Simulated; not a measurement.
## Polar LiF (111) films against thickness

Aim: dipole, vacuum step and gap of LiF (111) films by thickness.

Program: an electronic-structure code. Level of theory: plane-wave DFT, PBE, built-in PAW, in the first sound run; inputs show where later runs differ. Results are calculated unless marked as measured.

This is a report of a sequence of runs, with most program output left out.

## (1) Set-up

The cell holds 2 atoms: 1 Li and 1 F. Its edges and angles: a = 2.850 Å, b = 2.850 Å, c = 19.163 Å, α = 90.0°, β = 90.0°, γ = 120.0°. It derives from LiF (rocksalt LiF). Vacuum lies along c.

## (2) Relaxation, 2 atoms, units 1

The structure is relaxed first, because levels and dipoles at a surface follow the positions of the outer atoms.

Input file input.yaml:

```yaml
crystal:
  lattice:
    - [2.84964033, 0.0, 0.0]
    - [-1.42482016, 2.46786092, 0.0]
    - [0.0, 0.0, 19.1633607924]
  atoms:
    - { symbol: Li, position: [0.66666667, 0.33333333, 0.4696462222] }
    - { symbol: F, position: [0.0, 0.0, 0.5303537778] }
kpoints:
  mp_grid: { grid: [12, 12, 1] }
hamiltonian:
  xc: pbe
scf:
  occupations: { method: fermi_dirac, width: 0.03 }
  convergence: { dr2_threshold: 1.0e-09 }
efield:
  axis: 3
  dipole_correction: true
  ramp_position: 0.97
  ramp_width: 0.06
relax:
  f_tol: 0.01
  max_steps: 100
output:
  write_potential: true
  write_density: true
  volumetric_format: npy
```

Launch:

```sh
$ dft run input.yaml --threads 4 --pin off --max-ram 6144MiB --backend cpu --events-out ev --progress --plain --runs-dir out
```

The job ended after 4 s (4 threads of Arm Neoverse V2, shared host; peak memory 0.38 GiB; 13 s of CPU time).

Step by step:

```tsv
step	energy less that of the first step (eV)	largest force component (eV/Å)
1	0.0000	3.3778
2	-1.1634	2.5691
3	-1.8370	0.9281
4	-1.9621	0.3532
5	-1.9952	0.0116
6	-1.9952	0.0003
```

Forces are held to the 6 operations that the run works with; a distortion that breaks them can't arise in this run.

The atoms that moved most (Å):

```tsv
atom	dx	dy	dz	length
Li1	0.000	0.000	0.582	0.582
F2	0.000	0.000	-0.582	0.582
```

The relaxed structure:

```xyz
2
Lattice="2.8496 0.0000 0.0000 -1.4248 2.4679 0.0000 0.0000 0.0000 19.1634" Properties=species:S:1:pos:R:3
Li    1.4248    0.8226    9.5816
F     0.0000    0.0000    9.5818
```

This step gave:

* gap on the k-mesh: 7.131 eV
* dipole along the normal: -1.13e-4 e·Å
* ionisation energy, upper face: 8.122 eV
* electron affinity, upper face: 0.9913 eV

Running mean over 2.327 Å of the planar mean; the ramp of the sawtooth is left out. Table of electron's electrostatic potential energy less the Fermi level by z:

z (Å), electron's electrostatic potential energy less the Fermi level (eV) and a bar from the least value:
```
      3.0       4.52 ##############################
      3.5       4.52 ##############################
      4.0       4.52 ##############################
      4.5       4.52 ##############################
      5.0       4.52 ##############################
      5.5       4.52 ##############################
      6.0       4.52 ##############################
      6.5       4.51 ##############################
      7.0       4.49 ##############################
      7.5       4.38 #############################
      8.0       3.56 #########################
      8.5       0.75 ############
      9.0      -1.47 ##
      9.5      -1.84 
     10.0      -1.70 #
     10.5      -0.22 ########
     11.0       2.81 ######################
     11.5       4.28 #############################
     12.0       4.47 ##############################
     12.5       4.51 ##############################
     13.0       4.52 ##############################
     13.5       4.52 ##############################
     14.0       4.52 ##############################
     14.5       4.52 ##############################
     15.0       4.52 ##############################
     15.5       4.52 ##############################
     16.0       4.52 ##############################
```

The relaxation took 6 steps and lowered the energy by 2.0 eV; the largest force on the free atoms ends at 3.3e-4 eV/Å.

The gap is 7.13 eV, with the valence edge 8.12 eV and the conduction edge 0.99 eV under the upper vacuum level.

## (3) The relaxed film, single point, 2 atoms, units 1

The film was relaxed beforehand; a single point on the relaxed positions gives its levels and potential.

input.yaml, the sections that differ from step 2:

```yaml
crystal:
  lattice:
    - [2.8496403315, -2.9e-09, 0.0]
    - [-1.4248201632, 2.4678609202, 0.0]
    - [0.0, 0.0, 19.1633607924]
  atoms:
    - { symbol: Li, position: [0.6666666667, 0.3333333333, 0.4999936879] }
    - { symbol: F, position: [0.0, 0.0, 0.5000063121] }
output:
  eigenvalues: true
  dos: { projected: true, e_range: [-7, 7] }
  write_potential: true
  write_density: true
  volumetric_format: npy
# kpoints, hamiltonian, scf, efield: as in step 2
# relax: removed
```

Wall time 1.3 s (4 threads); peak memory 0.35 GiB; 3.4 s of CPU time.

Numbers from this step:

| Item | Value |
| --- | --- |
| gap on the k-mesh | 7.130 eV |
| dipole along the normal | -1.11e-4 e·Å |
| electron affinity, upper face | 0.9919 eV |

Running mean over 2.327 Å of the planar mean; the ramp of the sawtooth is left out. Electron's electrostatic potential energy less the Fermi level against z:

```tsv
z (Å)	electron's electrostatic potential energy less the Fermi level (eV)
3.0	4.52
3.5	4.52
4.0	4.52
4.5	4.52
5.0	4.52
5.5	4.52
6.0	4.52
6.5	4.51
7.0	4.49
7.5	4.38
8.0	3.56
8.5	0.755
9.0	-1.47
9.5	-1.84
10.0	-1.69
10.5	-0.216
11.0	2.81
11.5	4.28
12.0	4.47
12.5	4.51
13.0	4.52
13.5	4.52
14.0	4.52
14.5	4.52
15.0	4.52
15.5	4.52
16.0	4.52
```

The density of states has structure finer than the step of the table below, so its rows give means over 0.25 eV, whole bins alone (the curve runs from -7 to 1.98 eV). Peaks (eV: height): -4.890: 2.54, -4.050: 8.33, -3.910: 12.1, -3.700: 10.5.

Table of density of states by energy, zero at the Fermi level of the run, which the smearing sets inside the gap; means over each step:

energy (eV), density of states (states/eV a cell) and a bar:
```
    -5.75        0.0 
    -5.50        0.2 #
    -5.25        1.3 #####
    -5.00        1.9 #######
    -4.75        1.5 ######
    -4.50        1.8 #######
    -4.25        2.4 #########
    -4.00        7.7 ##############################
    -3.75        6.8 ##########################
    -3.50        0.3 #
    -3.25        0.0
```

The projected DOS per atom has structure finer than the step of the table below, so its rows give means over 0.5 eV, whole bins alone (the curve runs from -6.95 to 1.96 eV). Peaks (eV: height): -3.87: 4.09.

Layers: LiF from below. Projected DOS per atom against energy from the Fermi level; means over each step:

```tsv
energy from the Fermi level (eV)	projected DOS per atom (states/eV)
-6.0	0
-5.5	0.205
-5.0	0.858
-4.5	0.866
-4.0	3.11
-3.5	0.903
-3.0	0
```

The vacuum levels of the two faces differ by 0.00 eV, and the gap is 7.13 eV. Cations and anions have moved into nearly the same planes, so this film is no longer polar.

## (4) Relaxing the film, 4 atoms, units 2

System of this step: LiF (111), 2 units. The cell holds 4 atoms: 2 Li and 2 F. Its edges and angles: a = 2.850 Å, b = 2.850 Å, c = 21.490 Å, α = 90.0°, β = 90.0°, γ = 120.0°. It derives from LiF (rocksalt LiF). Vacuum lies along c.

The next thickness, treated alike, to follow how potential and charge build up across the film.

input.yaml, the sections that differ from step 3:

```yaml
crystal:
  lattice:
    - [2.84964033, 0.0, 0.0]
    - [-1.42482016, 2.46786092, 0.0]
    - [0.0, 0.0, 21.4900823773]
  atoms:
    - { symbol: Li, position: [0.66666667, 0.33333333, 0.4187978362] }
    - { symbol: F, position: [0.0, 0.0, 0.4729326121] }
    - { symbol: Li, position: [0.33333333, 0.66666667, 0.5270673879] }
    - { symbol: F, position: [0.66666667, 0.33333333, 0.5812021638] }
relax:
  f_tol: 0.01
  max_steps: 100
output:
  write_potential: true
  write_density: true
  volumetric_format: npy
# kpoints, hamiltonian, scf, efield: as in step 3
```

Elapsed: 11 s, on 4 threads; peak memory 0.38 GiB.

Step by step:

```tsv
step	energy less that of the first step (eV)	largest force component (eV/Å)
1	0.0000	2.3127
2	-0.4506	2.1140
3	-1.3641	1.5571
4	-2.0668	1.2633
5	-2.4511	0.3095
6	-2.4679	0.1642
7	-2.4865	0.0533
8	-2.4937	0.0174
9	-2.4947	0.0061
10	-2.4951	0.0047
11	-2.4951	0.0023
```

Forces are held to the 6 operations that the run works with; a distortion that breaks them can't arise in this run.

The atoms that moved most (Å):

```tsv
atom	dx	dy	dz	length
F2	0.000	0.000	-0.951	0.951
Li3	0.000	0.000	0.937	0.937
Li1	0.000	0.000	0.233	0.233
F4	0.000	0.000	-0.219	0.219
```

Final coordinates:

```xyz
4
Lattice="2.8496 0.0000 0.0000 -1.4248 2.4679 0.0000 0.0000 0.0000 21.4901" Properties=species:S:1:pos:R:3
Li    1.4248    0.8226    9.2326
F     0.0000    0.0000    9.2127
Li    0.0000    1.6452   12.2641
F     1.4248    0.8226   12.2708
```

This step gave:

```yaml
gap_on_the_k_mesh: 7.175 eV
dipole_along_the_normal: 0.008283 e·Å
step_between_the_vacuum_levels: -0.2131 eV
ionisation_energy_upper_face: 8.027 eV
electron_affinity_upper_face: 0.8517 eV
ionisation_energy_lower_face: 8.240 eV
```

The relaxation took 11 steps and lowered the energy by 2.5 eV; the largest force on the free atoms ends at 0.0023 eV/Å.

The gap is 7.18 eV, with the valence edge 8.03 eV and the conduction edge 0.85 eV under the upper vacuum level.

## (5) Single point on the relaxed film, 4 atoms, units 2

input.yaml, the sections that differ from step 4:

```yaml
crystal:
  lattice:
    - [2.8496403315, -2.9e-09, 0.0]
    - [-1.4248201632, 2.4678609202, 0.0]
    - [0.0, 0.0, 21.4900823773]
  atoms:
    - { symbol: Li, position: [0.6666666667, 0.3333333333, 0.4296236129] }
    - { symbol: F, position: [0.0, 0.0, 0.428693902] }
    - { symbol: Li, position: [0.3333333333, 0.6666666667, 0.5706855801] }
    - { symbol: F, position: [0.6666666667, 0.3333333333, 0.570996905] }
output:
  eigenvalues: true
  dos: { projected: true, e_range: [-7, 7] }
  write_potential: true
  write_density: true
  volumetric_format: npy
  elf: true
# kpoints, hamiltonian, scf, efield: as in step 4
# relax: removed
```

Wall time 1.2 s (4 threads); peak memory 0.36 GiB; 4.4 s of CPU time.

Numbers from this step:

* gap on the k-mesh: 7.176 eV
* dipole along the normal: 0.008281 e·Å
* electron affinity, upper face: 0.8507 eV

The density of states has structure finer than the step of the table below, so its rows give means over 0.25 eV, whole bins alone (the curve runs from -7 to 1.98 eV). Peaks (eV: height): -4.680: 5.50, -4.090: 16.1, -3.980: 18.7, -3.700: 11.7.

Table of density of states by energy, zero at the Fermi level of the run, which the smearing sets inside the gap; means over each step:

```tsv
energy (eV)	density of states (states/eV a cell)
-5.75	0.00162
-5.50	1.51
-5.25	3.05
-5.00	4.40
-4.75	4.04
-4.50	1.51
-4.25	9.36
-4.00	14.2
-3.75	8.86
-3.50	2.4e-5
```

Projected DOS per atom over height of the atomic layer and energy from the Fermi level. Layers: LiF LiF from below.

Values in states/eV, 22 rows by 2 columns, each cell a mean:
```
0.00 0.00
0.00 0.00
0.00 0.00
0.00 0.00
0.00 0.00
0.00 0.00
0.00 0.00
0.00 0.00
0.00 0.00
0.00 0.00
0.00 0.00
0.00 0.00
0.00 0.00
0.91 0.21
3.30 3.03
1.13 1.82
0.94 0.91
0.83 0.94
0.14 0.34
0.00 0.00
0.00 0.00
0.00 0.00
```
Columns: height of the atomic layer (Å) from 9.22 to 12.3; rows upwards: energy from the Fermi level (eV) from -6.95 to 1.96.

Electrostatic potential energy in the ca plane at fractional y = 0.333, with atoms of Li and F within 0.2 Å of it. With pseudopotentials it is smooth inside the atoms' cores, unlike the true potential.

Ten even steps from '0' (-28 eV) to '9' (2 eV), each cell a mean:
```
99999999999999999999875789999845999999999999
99999999999999999999720279999200499999999999
99999999999999999998600068998100299999999999
99999999999999999999731379999400599999999999
99999999999999999999976789999866999999999999
99999999999999999999999999999888999999999999
99999999999999999999999999999888899999999999
99999999999999999999999999999988999999999999
```
Columns run along c (16.0 Å, from fractional 0.06 to 0.80 of the cell; values clipped at the 3rd and 97th percentile), rows up along a (2.8 Å). Atoms in or near the plane, at fractional coordinates: Li at (0.43, 0.67), F at (0.57, 0.67).

ELF in the ca plane at fractional y = 0.333, with atoms of Li and F within 0.2 Å of it. It is the smooth field of the valence electrons, not physical close to the nuclei.

Ten even steps from '0' (0.00) to '9' (0.96), each cell a mean:
```
00000000000000000000000000015788742000000000
00000000000000000000047400026877863100000000
00000000000000000000189810037856863100000000
00000000000000000000035300026878853100000000
00000000000000000000111110014677641000000000
00000000000000000002456531001122110000000000
00000000000000000012567641000000000000000000
00000000000000000002355531001222210000000000
```
Columns run along c (16.0 Å, from fractional 0.06 to 0.80 of the cell), rows up along a (2.8 Å). Atoms in or near the plane, at fractional coordinates: Li at (0.43, 0.67), F at (0.57, 0.67).

Valence density in the ca plane at fractional y = 0.333, with atoms of Li and F within 0.2 Å of it. It is the smooth field of the valence electrons, not physical close to the nuclei.

Values in units of 1e0 e/Å³, 5 rows by 16 columns, each cell a mean:
```
0.0 0.0 0.0 0.0 0.0 0.0 0.0 0.2 0.6 0.0 0.7 2.1 0.1 0.0 0.0 0.0
0.0 0.0 0.0 0.0 0.0 0.0 0.0 1.1 3.8 0.0 2.2 7.5 0.1 0.0 0.0 0.0
0.0 0.0 0.0 0.0 0.0 0.0 0.0 0.2 0.6 0.0 0.7 2.1 0.1 0.0 0.0 0.0
0.0 0.0 0.0 0.0 0.0 0.0 0.0 0.2 0.3 0.0 0.1 0.2 0.0 0.0 0.0 0.0
0.0 0.0 0.0 0.0 0.0 0.0 0.0 0.2 0.3 0.0 0.1 0.2 0.0 0.0 0.0 0.0
```
Columns run along c (16.0 Å, from fractional 0.06 to 0.80 of the cell), rows up along a (2.8 Å). Atoms in or near the plane, at fractional coordinates: Li at (0.43, 0.67), F at (0.57, 0.67).

The vacuum levels of the two faces differ by 0.21 eV, and the gap is 7.18 eV. Cations and anions have moved into nearly the same planes, so this film is no longer polar.

## (6) Before relaxing, 4 atoms, units 2

For comparison, the film as cut from the bulk, to show what relaxation does to the dipole.

input.yaml, the sections that differ from step 5:

```yaml
crystal:
  lattice:
    - [2.84964033, 0.0, 0.0]
    - [-1.42482016, 2.46786092, 0.0]
    - [0.0, 0.0, 21.4900823773]
  atoms:
    - { symbol: Li, position: [0.66666667, 0.33333333, 0.4187978362] }
    - { symbol: F, position: [0.0, 0.0, 0.4729326121] }
    - { symbol: Li, position: [0.33333333, 0.66666667, 0.5270673879] }
    - { symbol: F, position: [0.66666667, 0.33333333, 0.5812021638] }
output:
  write_potential: true
  write_density: true
  volumetric_format: npy
# kpoints, hamiltonian, scf, efield: as in step 5
```

Elapsed: 1.7 s, on 4 threads; peak memory 0.36 GiB.

This step gave:

| Item | Value |
| --- | --- |
| energy at zero smearing | -2028.8524 eV |
| work function, upper face | 11.07 eV |
| work function, lower face | 3.846 eV |
| dipole along the normal | -0.2808 e·Å |
| step between the vacuum levels | 7.226 eV |

The vacuum levels of the two faces differ by 7.23 eV, and there is no gap.

## (7) Relaxing the film, 6 atoms, units 3

System of this step: LiF (111), 3 units. The cell holds 6 atoms: 3 Li and 3 F. Its edges and angles: a = 2.850 Å, b = 2.850 Å, c = 23.817 Å, α = 90.0°, β = 90.0°, γ = 120.0°. It derives from LiF (rocksalt LiF). Vacuum lies along c.

input.yaml, the sections that differ from step 6:

```yaml
crystal:
  lattice:
    - [2.84964033, 0.0, 0.0]
    - [-1.42482016, 2.46786092, 0.0]
    - [0.0, 0.0, 23.8168039621]
  atoms:
    - { symbol: Li, position: [0.66666667, 0.33333333, 0.3778844556] }
    - { symbol: F, position: [0.0, 0.0, 0.4267306734] }
    - { symbol: Li, position: [0.33333333, 0.66666667, 0.4755768911] }
    - { symbol: F, position: [0.66666667, 0.33333333, 0.5244231089] }
    - { symbol: Li, position: [0.0, 0.0, 0.5732693266] }
    - { symbol: F, position: [0.33333333, 0.66666667, 0.6221155444] }
relax:
  f_tol: 0.01
  max_steps: 100
# kpoints, hamiltonian, scf, efield, output: as in step 6
```

Wall time 23 s (4 threads); peak memory 0.41 GiB.

Relaxation path:

```tsv
step	energy less that of the first step (eV)	largest force component (eV/Å)
1	0.0000	1.5120
2	-0.2625	1.3623
3	-1.1318	1.0780
4	-1.5017	0.8046
5	-1.9154	0.7295
6	-2.2170	0.2423
7	-2.2346	0.1049
8	-2.2344	0.2233
9	-2.2474	0.0524
10	-2.2555	0.0235
11	-2.2622	0.0236
12	-2.2645	0.0045
13	-2.2648	0.0016
14	-2.2649	0.0004
```

Relaxation step 8 was tried and not accepted.

The run keeps the 6 symmetry operations that it works with, so distortions that break them were not tested.

The atoms that moved most (Å):

```tsv
atom	dx	dy	dz	length
F2	0.000	0.000	-1.328	1.328
Li5	0.000	0.000	1.314	1.314
Li3	0.000	0.000	0.589	0.589
F4	0.000	0.000	-0.588	0.588
F6	0.000	0.000	0.158	0.158
Li1	0.000	0.000	-0.144	0.144
```

Final coordinates:

```cif
data_structure
_symmetry_space_group_name_H-M 'P 1'
_symmetry_Int_Tables_number 1
_cell_length_a 2.8496
_cell_length_b 2.8496
_cell_length_c 23.8168
_cell_angle_alpha 90.000
_cell_angle_beta 90.000
_cell_angle_gamma 120.000
_cell_volume 167.49
loop_
_atom_site_label
_atom_site_type_symbol
_atom_site_fract_x
_atom_site_fract_y
_atom_site_fract_z
_atom_site_occupancy
Li1 Li 0.66667 0.33333 0.37182 1
F2 F 0.00000 0.00000 0.37098 1
Li3 Li 0.33333 0.66667 0.50029 1
F4 F 0.66667 0.33333 0.49974 1
Li5 Li 0.00000 0.00000 0.62844 1
F6 F 0.33333 0.66667 0.62873 1
```

The relaxation took 14 steps and lowered the energy by 2.3 eV; the largest force on the free atoms ends at 3.9e-4 eV/Å.

The gap is 7.01 eV, with the valence edge 7.82 eV and the conduction edge 0.81 eV under the upper vacuum level.

## (8) Single point on the relaxed film, 6 atoms, units 3

input.yaml, the sections that differ from step 7:

```yaml
crystal:
  lattice:
    - [2.8496403315, -2.9e-09, 0.0]
    - [-1.4248201632, 2.4678609202, 0.0]
    - [0.0, 0.0, 23.8168039621]
  atoms:
    - { symbol: Li, position: [0.6666666667, 0.3333333333, 0.371818603] }
    - { symbol: F, position: [0.0, 0.0, 0.3709789959] }
    - { symbol: Li, position: [0.3333333333, 0.6666666667, 0.5002918142] }
    - { symbol: F, position: [0.6666666667, 0.3333333333, 0.4997378153] }
    - { symbol: Li, position: [0.0, 0.0, 0.6284441129] }
    - { symbol: F, position: [0.3333333333, 0.6666666667, 0.6287286587] }
output:
  eigenvalues: true
  dos: { projected: true, e_range: [-7, 7] }
  write_potential: true
  write_density: true
  volumetric_format: npy
# kpoints, hamiltonian, scf, efield: as in step 7
# relax: removed
```

It took 1.9 s on 4 threads; peak memory 0.39 GiB; 6.8 s of CPU time.

The density of states has structure finer than the step of the table below, so its rows give means over 0.25 eV, whole bins alone (the curve runs from -7 to 1.98 eV). Peaks (eV: height): -5.180: 6.96, -4.540: 10.5, -4.190: 24.0, -4.050: 21.9, -3.880: 26.2, -3.770: 14.1, -3.600: 10.7.

Table of density of states by energy, zero at the Fermi level of the run, which the smearing sets inside the gap; means over each step:

energy (eV), density of states (states/eV a cell) and a bar:
```
    -6.00        0.0 
    -5.75        0.4 #
    -5.50        2.7 ####
    -5.25        5.5 #########
    -5.00        5.8 ##########
    -4.75        4.5 #######
    -4.50        5.9 ##########
    -4.25       16.1 ##########################
    -4.00       18.3 ##############################
    -3.75       10.4 #################
    -3.50        2.9 #####
    -3.25        0.0
```

The vacuum levels of the two faces differ by 0.42 eV, and the gap is 7.01 eV.

## (9) Before relaxing, 6 atoms, units 3

input.yaml, the sections that differ from step 8:

```yaml
crystal:
  lattice:
    - [2.84964033, 0.0, 0.0]
    - [-1.42482016, 2.46786092, 0.0]
    - [0.0, 0.0, 23.8168039621]
  atoms:
    - { symbol: Li, position: [0.66666667, 0.33333333, 0.3778844556] }
    - { symbol: F, position: [0.0, 0.0, 0.4267306734] }
    - { symbol: Li, position: [0.33333333, 0.66666667, 0.4755768911] }
    - { symbol: F, position: [0.66666667, 0.33333333, 0.5244231089] }
    - { symbol: Li, position: [0.0, 0.0, 0.5732693266] }
    - { symbol: F, position: [0.33333333, 0.66666667, 0.6221155444] }
output:
  write_potential: true
  write_density: true
  volumetric_format: npy
# kpoints, hamiltonian, scf, efield: as in step 8
```

It took 2.7 s on 4 threads; peak memory 0.4 GiB.

Numbers from this step:

| Property | Result |
| --- | --- |
| energy at zero smearing | -3044.7642 eV |
| work function, upper face | 11.13 eV |
| work function, lower face | 4.198 eV |
| dipole along the normal | -0.2696 e·Å |
| step between the vacuum levels | 6.937 eV |

The vacuum levels of the two faces differ by 6.94 eV, and there is no gap.

[end of part 1 of 2]

[Logs are printed without paths, hosts, clocks, repeated set-up lines and the standing remarks that a program may print on its own settings, such as how far it seeks lower states.]

[Hosts, paths, dates, database ids (printed as entryN), source tags and the programs' standing remarks are cut or masked in the printed files.]

[Maps of the electrostatic potential energy from the program leave out the sawtooth potential of an applied field or a dipole correction, so their vacuum need not be flat; planar profiles and work functions include it.]

[The density of states shown here was stored with 400 of the rows of the run's finer table, so its peaks can read low, often by over a quarter, or be missed, and its means over a window can be off by a tenth or more.]
